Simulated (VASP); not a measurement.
# Mg2Si in VASP: work function with PBE

Aim: the work function of Mg2Si with PBE.

All numbers are computed with VASP 6.6.1; they aren't measurements. Logs are shortened: lines on timing, memory, paths and dates and some standing lists are left out, and cuts for length are marked.

### Step 1. The slab as given

The cell holds a slab with vacuum, 9 atoms: a = 4.497 Å, b = 4.497 Å, c = 23.179 Å, α = 90.00°, β = 90.00°, γ = 120.00°.

The cell was built by a generator and needn't be a form met in nature.

### Step 2. Work function, PBE

INCAR reads:

```
PREC = Accurate
ENCUT = 700
EDIFF = 1E-6
ISMEAR = 0
SIGMA = 0.03
LREAL = F
LASPH = T
NELM = 80
ALGO = Normal
ISIF = 2
LWAVE = F
LCHARG = T
LDIPOL = T
IDIPOL = 3
DIPOL = 0.5 0.5 0.500
GGA = PE
LVHAR = T
LVACPOTAV = T
KPAR = 2
```

KPOINTS reads:

```
regular mesh
0
Gamma
  7 7 1
```

POSCAR reads:

```
Mg2Si                                   
1.0
    4.4968172700      0.0000000000      0.0000000000
   -2.2484086800      3.8943579900      0.0000000000
    0.0000000000      0.0000000000     23.1790215300
  Mg              Si            
     6     3
Direct
     0.0000000000000000    0.0000000000000000    0.3103172865370140
     0.3333330000000032    0.6666669999999968    0.3820879565932871
     0.6666669999999968    0.3333330000000032    0.4596847520291987
     1.0000000000000000    0.0000000000000000    0.5403152479708012
     0.3333330000000032    0.6666669999999968    0.6179120434067128
     0.6666669999999968    0.3333330000000032    0.6896827134629862
     0.6666669999999968    0.3333330000000032    0.3388257230953837
     0.3333330000000032    0.6666669999999968    0.5000021700000019
     1.0000000000000000    0.0000000000000000    0.6611742769046163
```

Potentials or basis: VASP PAW PBE potentials, release 64 (Mg, Si).

Command:

```
$ cat potpaw_PBE.64/Mg/POTCAR potpaw_PBE.64/Si/POTCAR > POTCAR
$ mpirun -np 2 vasp_std > vasp.out
```

OUTCAR:

```text
PREC = Accurate
   ENCUT = 700
   EDIFF = 1E-6
   ISMEAR = 0
   LREAL = F
   LASPH = T
   NELM = 80
   ISIF = 2
   GGA = PE

 ion  position               nearest neighbor table
   1  0.000  0.000  0.310-   7 2.68   7 2.68   7 2.68   2 3.08   2 3.08   2 3.08
   2  0.333  0.667  0.382-   8 2.73   7 2.78   7 2.78   7 2.78   1 3.08   1 3.08   1 3.08   3 3.16
                             3 3.16   3 3.16
   3  0.667  0.333  0.460-   8 2.76   8 2.76   8 2.76   7 2.80   2 3.16   2 3.16   2 3.16   4 3.20
                             4 3.20   4 3.20
   4  0.000  0.000  0.540-   8 2.76   8 2.76   8 2.76   9 2.80   5 3.16   5 3.16   5 3.16   3 3.20
                             3 3.20   3 3.20
   5  0.333  0.667  0.618-   8 2.73   9 2.78   9 2.78   9 2.78   6 3.08   6 3.08   6 3.08   4 3.16
                             4 3.16   4 3.16
   6  0.667  0.333  0.690-   9 2.68   9 2.68   9 2.68   5 3.08   5 3.08   5 3.08
   7  0.667  0.333  0.339-   1 2.68   1 2.68   1 2.68   2 2.78   2 2.78   2 2.78   3 2.80
   8  0.333  0.667  0.500-   5 2.73   2 2.73   4 2.76   4 2.76   4 2.76   3 2.76   3 2.76   3 2.76

   9  0.000  0.000  0.661-   6 2.68   6 2.68   6 2.68   5 2.78   5 2.78   5 2.78   4 2.80

  LATTYP: Found a hexagonal cell.
 ALAT       =     4.4968172700
 C/A-ratio  =     5.1545393416

  Lattice vectors:

 A1 = (   4.4968172700,   0.0000000000,   0.0000000000)
 A2 = (  -2.2484086800,   3.8943579900,   0.0000000000)
 A3 = (   0.0000000000,   0.0000000000,  23.1790215300)

Analysis of symmetry for initial positions (statically):
=====================================================================
 Subroutine PRICEL returns:
 Original cell was already a primitive cell.

 Routine SETGRP: Setting up the symmetry group for a
 hexagonal supercell.

 Subroutine GETGRP returns: Found 12 space group operations
 (whereof  6 operations were pure point group operations)
 out of a pool of 24 trial point group operations.

The static configuration has the point symmetry C_3v.
 The point group associated with its full space group is D_3d.

Analysis of symmetry for dynamics (positions and initial velocities):
=====================================================================
 Subroutine PRICEL returns:
 Original cell was already a primitive cell.

 Routine SETGRP: Setting up the symmetry group for a
 hexagonal supercell.

 Subroutine GETGRP returns: Found 12 space group operations
 (whereof  6 operations were pure point group operations)
 out of a pool of 24 trial point group operations.

The dynamic configuration has the point symmetry C_3v.
 The point group associated with its full space group is D_3d.

 Subroutine INISYM returns: Found 12 space group operations
 (whereof  6 operations are pure point group operations),
 and found     1 'primitive' translations

----------------------------------------------------------------------------------------

                                     Primitive cell

  volume of cell :     405.9160

  direct lattice vectors                    reciprocal lattice vectors
     4.496817270  0.000000000  0.000000000     0.222379505  0.128390870  0.000000000
    -2.248408680  3.894357990  0.000000000     0.000000000  0.256781735  0.000000000
     0.000000000  0.000000000 23.179021530     0.000000000  0.000000000  0.043142460

  length of vectors
     4.496817270  4.496817291 23.179021530     0.256781736  0.256781735  0.043142460

  position of ions in fractional coordinates (direct lattice)
     0.000000000  0.000000000  0.310317287
     0.333333000  0.666667000  0.382087957
     0.666667000  0.333333000  0.459684752
     0.000000000  0.000000000  0.540315248
     0.333333000  0.666667000  0.617912043
     0.666667000  0.333333000  0.689682713
     0.666667000  0.333333000  0.338825723
     0.333333000  0.666667000  0.500002170
     0.000000000  0.000000000  0.661174277

  ion indices of the primitive-cell ions
   primitive index   ion index
                 1           1
                 2           2
                 3           3
                 4           4
                 5           5
                 6           6
                 7           7
                 8           8
                 9           9

----------------------------------------------------------------------------------------

 KPOINTS: regular mesh

Automatic generation of k-mesh.
 Grid dimensions read from file:
 generate k-points for:    7    7    1

 Generating k-lattice:

  Cartesian coordinates                     Fractional coordinates (reciprocal lattice)
     0.031768501  0.018341553  0.000000000     0.142857143 -0.000000000  0.000000000
     0.000000000  0.036683105  0.000000000     0.000000000  0.142857143  0.000000000
     0.000000000  0.000000000  0.043142460     0.000000000  0.000000000  1.000000000

  Length of vectors
     0.036683105  0.036683105  0.043142460

  Shift w.r.t. Gamma in fractional coordinates (k-lattice)
     0.000000000  0.000000000  0.000000000

 Subroutine IBZKPT returns following result:
 ===========================================

 Found      8 irreducible k-points:

 Following reciprocal coordinates:
            Coordinates               Weight
  0.000000  0.000000  0.000000      1.000000
  0.142857 -0.000000  0.000000      6.000000
  0.285714  0.000000  0.000000      6.000000
  0.428571 -0.000000  0.000000      6.000000
  0.142857  0.142857  0.000000      6.000000
  0.285714  0.142857  0.000000     12.000000
  0.428571  0.142857  0.000000      6.000000
  0.285714  0.285714  0.000000      6.000000
   k-points           NKPTS =      8   k-points in BZ     NKDIM =      8   number of bands    NBANDS=     17
   number of dos      NEDOS =    301   number of ions     NIONS =      9
   total plane-waves  NPLWV = 320000
   dimension x,y,z NGX =    40 NGY =   40 NGZ =  200
   dimension x,y,z NGXF=    80 NGYF=   80 NGZF=  400
   ions per type =               6   3
   NGX,Y,Z   is equivalent  to a cutoff of  14.79, 14.79, 14.34 a.u.
   NGXF,Y,Z  is equivalent  to a cutoff of  29.58, 29.58, 28.69 a.u.
 SYSTEM =  unknown system
   PREC   = accura    normal or accurate (medium, high low for compatibility)
   ISTART =      0    job   : 0-new  1-cont  2-samecut
   ICHARG =      2    charge: 1-file 2-atom 10-const
   ISPIN  =      1    spin polarized calculation?
   LNONCOLLINEAR =      F non collinear calculations
   LSORBIT =      F    spin-orbit coupling
   LASPH  =      T    aspherical Exc in radial PAW
   ENCUT  =  700.0 eV  51.45 Ry    7.17 a.u.   9.70  9.70 50.00*2*pi/ulx,y,z
   NELM   =     80;   NELMIN=  2; NELMDL= -5     # of ELM steps
   EDIFF  = 0.1E-05   stopping-criterion for ELM
   LREAL  =      F    real-space projection
   EDIFFG = 0.1E-04   stopping-criterion for IOM
   NSW    =      0    number of steps for IOM
   IBRION =     -1    ionic relax: 0-MD 1-quasi-New 2-CG
   NFREE  =      0    steps in history (QN), initial steepest desc. (CG)
   ISIF   =      2    stress and relaxation
   ISYM   =      2    0-nonsym 1-usesym 2-fastsym
   POTIM  = 0.5000    time-step for ionic-motion
   TEBEG  =    0.0;   TEEND  =   0.0 temperature during run
   PSTRESS=    0.0 pullay stress
   NELECT =      24.0000    total number of electrons
   NUPDOWN=      -1.0000    fix difference up-down
   EMIN   =  10.00;   EMAX   =-10.00  energy-range for DOS
   EFERMI =   0.00;   METHOD = LEGACY
   ISMEAR =     0;   SIGMA  =   0.03  broadening in eV -4-tet -1-fermi 0-gaus
   EFERMI_NEDOS =   21; number of points for ismear=-14 and -15
   IALGO  =     38    algorithm
   IMIX   =      4    mixing-type and parameters
     AMIX     =   0.40;   BMIX     =  1.00
     AMIX_MAG =   1.60;   BMIX_MAG =  1.00
  volume/ion in A,a.u.               =      45.10       304.36
  Fermi-wavevector in a.u.,A,eV,Ry     =   0.637774  1.205217  5.534239  0.406755
  Thomas-Fermi vector in A             =   1.702892
   LORBIT       =      0    0 simple, 1 ext, 2 COOP (PROOUT), +10 PAW based schemes
   GGA     = PE    functional components
   LHFCALC =     F    Hartree Fock is set to
   AEXX    =    0.0000 exact exchange contribution
   IVDW    =     0    specifies the selected vdW correction
   LEPSILON=     F    determine dielectric tensor
   LRPA    =     F    only Hartree local field effects (RPA)
 non-spin polarized calculation
 Gauss-broadening in eV      SIGMA  =   0.03
  energy-cutoff  :      700.00
  volume of cell :      405.92
 maximum number of plane-waves:     17098
 NGX is ok and might be reduce to    40
   NGX = 19   NGY = 19   NGZ =101

 number of electron      24.0000000 magnetization

 dipolmoment           0.000000      0.000000     -0.000213 electrons x Angstroem

 Free energy of the ion-electron system (eV)
  ---------------------------------------------------
  ext. energy  EPLUGINS =         0.00000000
  ---------------------------------------------------
  free energy    TOTEN  =       -25.43186959 eV

  energy without entropy =      -25.43186959  energy(sigma->0) =      -25.43186959

 E-fermi :   0.0907     XC(G=0):  -4.8221

 val. band max:       -0.0789809876   @ k =   0.0000   0.0000   0.0000
 cond. band min:       0.5335491992   @ k =   0.4286  -0.0000   0.0000
 fundamental gap:      0.6125301868
 Fermi energy:         0.0907103643

 k-point     1 :       0.0000    0.0000    0.0000
  band No.  band energies     occupation
      1      -8.8603      2.00000
      2      -8.4000      2.00000
      3      -7.8483      2.00000
      4      -4.0224      2.00000
      5      -2.5178      2.00000
      6      -1.0333      2.00000
[... 9 lines left out ...]
     16       2.1039      0.00000
     17       2.2914      0.00000

 k-point     2 :       0.1429   -0.0000    0.0000
  band No.  band energies     occupation
      1      -8.6995      2.00000
      2      -8.2454      2.00000
      3      -7.7140      2.00000
      4      -3.8642      2.00000
      5      -2.4538      2.00000
      6      -1.7394      2.00000
[... 9 lines left out ...]
     16       2.1745      0.00000
     17       2.5998      0.00000

 k-point     3 :       0.2857    0.0000    0.0000
  band No.  band energies     occupation
      1      -8.2467      2.00000
      2      -7.8206      2.00000
      3      -7.3719      2.00000
      4      -3.5516      2.00000
      5      -3.3720      2.00000
      6      -2.9430      2.00000
[... 9 lines left out ...]
     16       1.7681      0.00000
     17       2.3245      0.00000

 k-point     4 :       0.4286   -0.0000    0.0000
  band No.  band energies     occupation
      1      -7.6586      2.00000
      2      -7.3350      2.00000
      3      -7.0981      2.00000
      4      -4.3994      2.00000
      5      -4.1236      2.00000
      6      -3.8547      2.00000
[... 9 lines left out ...]
     16       1.3390      0.00000
     17       1.8943      0.00000

 k-point     5 :       0.1429    0.1429    0.0000
  band No.  band energies     occupation
      1      -8.3913      2.00000
      2      -7.9539      2.00000
      3      -7.4728      2.00000
      4      -3.5873      2.00000
      5      -2.8360      2.00000
      6      -2.5954      2.00000
[... 9 lines left out ...]
     16       2.3725      0.00000
     17       2.7329      0.00000

 k-point     6 :       0.2857    0.1429    0.0000
  band No.  band energies     occupation
      1      -7.8500      2.00000
      2      -7.4715      2.00000
      3      -7.1414      2.00000
      4      -3.9078      2.00000
      5      -3.7080      2.00000
      6      -3.4122      2.00000
[... 9 lines left out ...]
     16       2.2188      0.00000
     17       2.3031      0.00000

 k-point     7 :       0.4286    0.1429    0.0000
  band No.  band energies     occupation
      1      -7.4286      2.00000
      2      -7.1880      2.00000
      3      -7.0492      2.00000
      4      -4.4215      2.00000
      5      -4.0613      2.00000
      6      -3.9762      2.00000
[... 9 lines left out ...]
     16       2.0769      0.00000
     17       2.2746      0.00000

 k-point     8 :       0.2857    0.2857    0.0000
  band No.  band energies     occupation
      1      -7.3636      2.00000
      2      -7.1147      2.00000
      3      -7.0178      2.00000
      4      -4.0193      2.00000
      5      -3.8820      2.00000
      6      -3.6588      2.00000
[... 9 lines left out ...]
     16       2.3737      0.00000
     17       3.3216      0.00000

------------------------ aborting loop because EDIFF is reached ----------------------------------------

  FORCE on cell =-STRESS in cart. coord.  units (eV):
  Direction    XX          YY          ZZ          XY          YZ          ZX
  --------------------------------------------------------------------------------------
  -------------------------------------------------------------------------------------
  Total       -1.0521466     -1.0521466     -0.0339377      0.0000000     -0.0000000     -0.0000000
  in kB       -4.1528919     -4.1528919     -0.1339544      0.0000000     -0.0000000     -0.0000000
  external PRESSURE =      -2.8132460 kB  Pullay stress =       0.0000000 kB

 VOLUME and BASIS-vectors are now :
 -----------------------------------------------------------------------------
  energy-cutoff  :      700.00
  volume of cell :      405.92
      direct lattice vectors                 reciprocal lattice vectors
     4.496817270  0.000000000  0.000000000     0.222379505  0.128390870  0.000000000
    -2.248408680  3.894357990  0.000000000     0.000000000  0.256781735  0.000000000
     0.000000000  0.000000000 23.179021530     0.000000000  0.000000000  0.043142460

 POSITION                                       TOTAL-FORCE (eV/Angst)
 -----------------------------------------------------------------------------------
      0.00000      0.00000      7.19285        -0.000000      0.000000     -0.001414
     -0.00000      2.59624      8.85642         0.000000      0.000000      0.001662
      2.24841      1.29812     10.65504         0.000000      0.000000     -0.003862
      0.00000      0.00000     12.52398         0.000000     -0.000000      0.003862
     -0.00000      2.59624     14.32260        -0.000000      0.000000     -0.001662
      2.24841      1.29812     15.98617         0.000000     -0.000000      0.001414
      2.24841      1.29812      7.85365        -0.000000      0.000000      0.005743
     -0.00000      2.59624     11.58956        -0.000000      0.000000      0.000000
      0.00000      0.00000     15.32537         0.000000      0.000000     -0.005743
 -----------------------------------------------------------------------------------
    total drift:                                0.000028     -0.000016     -0.008140

  FREE ENERGIE OF THE ION-ELECTRON SYSTEM (eV)
  ---------------------------------------------------
  free  energy   TOTEN  =       -25.4318695925 eV

  energy  without entropy=      -25.4318695925  energy(sigma->0) =      -25.43186959

 vacuum level on the upper side and lower side of the slab         3.266         3.269
```

Run time: 3.3 min. Hardware: 2 MPI ranks of Intel Xeon Platinum 8375C at 2.90GHz (Ice Lake), shared host; peak memory 0.66 GiB.

Results:

| Property | Result |
| --- | --- |
| Free energy | -25.4319 eV |
| Largest force | 0.006 eV/Å |
| Band gap on the k mesh | 0.61 eV, indirect (least direct gap 1.32 eV) |
| Ionisation potential of the upper face | 3.35 eV |

Forces on the atoms (eV/Å):
```
Mg   0.000  0.000 -0.001
Mg   0.000  0.000  0.002
Mg   0.000  0.000 -0.004
Mg   0.000  0.000  0.004
Mg   0.000  0.000 -0.002
Mg   0.000  0.000  0.001
Si   0.000  0.000  0.006
Si   0.000  0.000  0.000
Si   0.000  0.000 -0.006
```

Levels at points of the mesh, in eV from the valence-band top:
```csv
k point,band 9,band 10,band 11,band 12,band 13,band 14,band 15,band 16
"(0.00, 0.00, 0.00)",-0.27,-0.27,0.00,0.00,1.32,1.60,1.99,2.18
```

Expect the measured gap to be larger: semilocal functionals such as PBE lack the derivative discontinuity.
